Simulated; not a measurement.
CsCl-type LaTe

The computed numbers are results of PBE, scalar-relativistic (no spin polarisation) in a plane-wave PAW code at 420 eV, Γ-centred 3×3×3 mesh, 0.05 eV Gaussian smearing. The datasets are the program's generated set soft_2.

```cif
data_structure
_symmetry_space_group_name_H-M 'P 1'
_symmetry_Int_Tables_number 1
_cell_length_a 7.8768
_cell_length_b 7.8768
_cell_length_c 7.8768
_cell_angle_alpha 90.000
_cell_angle_beta 90.000
_cell_angle_gamma 90.000
_cell_volume 488.71
loop_
_atom_site_label
_atom_site_type_symbol
_atom_site_fract_x
_atom_site_fract_y
_atom_site_fract_z
_atom_site_occupancy
La1 La 0.00000 0.00000 0.00000 1
Te1 Te 0.25000 0.25000 0.25000 1
La2 La 0.00000 0.00000 0.50000 1
Te2 Te 0.25000 0.25000 0.75000 1
La3 La 0.00000 0.50000 0.00000 1
Te3 Te 0.25000 0.75000 0.25000 1
La4 La 0.00000 0.50000 0.50000 1
Te4 Te 0.25000 0.75000 0.75000 1
La5 La 0.50000 0.00000 0.00000 1
Te5 Te 0.75000 0.25000 0.25000 1
La6 La 0.50000 0.00000 0.50000 1
Te6 Te 0.75000 0.25000 0.75000 1
La7 La 0.50000 0.50000 0.00000 1
Te7 Te 0.75000 0.75000 0.25000 1
La8 La 0.50000 0.50000 0.50000 1
Te8 Te 0.75000 0.75000 0.75000 1
```

This is a trial structure; measured cells of the compound in the Crystallography Open Database are in space group Fm-3m (rock salt).

The cell above (space group Pm-3m at a tolerance of 0.05 Å) comes from a relaxation within its symmetry on a finer mesh. All atoms were then moved at random (spread 0.05 Å) and the cell was relaxed without symmetry.

Q: Does the structure survive?

A: It returns: the energy ends within 0.1 meV/atom of the undisturbed cell and space group Pm-3m is found again (tolerance 0.05 Å). The test covers only distortions that fit this cell.

Scalar-relativistic only: spin–orbit splittings of the heavy atoms' levels are missing. The k-mesh is coarse, so small energy differences aren't converged.

Wall-clock times with 16 atoms in the input, where recorded: PBE single point, 10 s; PBE cell relaxation, 7.8 min. They ran on 2 threads of Arm Neoverse V2. Launch command: `dft run input.yaml --threads 2 --pin off --max-ram 2662MiB --backend cpu --events-out ev --progress --plain --runs-dir out`. This isn't a like-for-like benchmark. The hosts were shared with other jobs. The program was a development build.
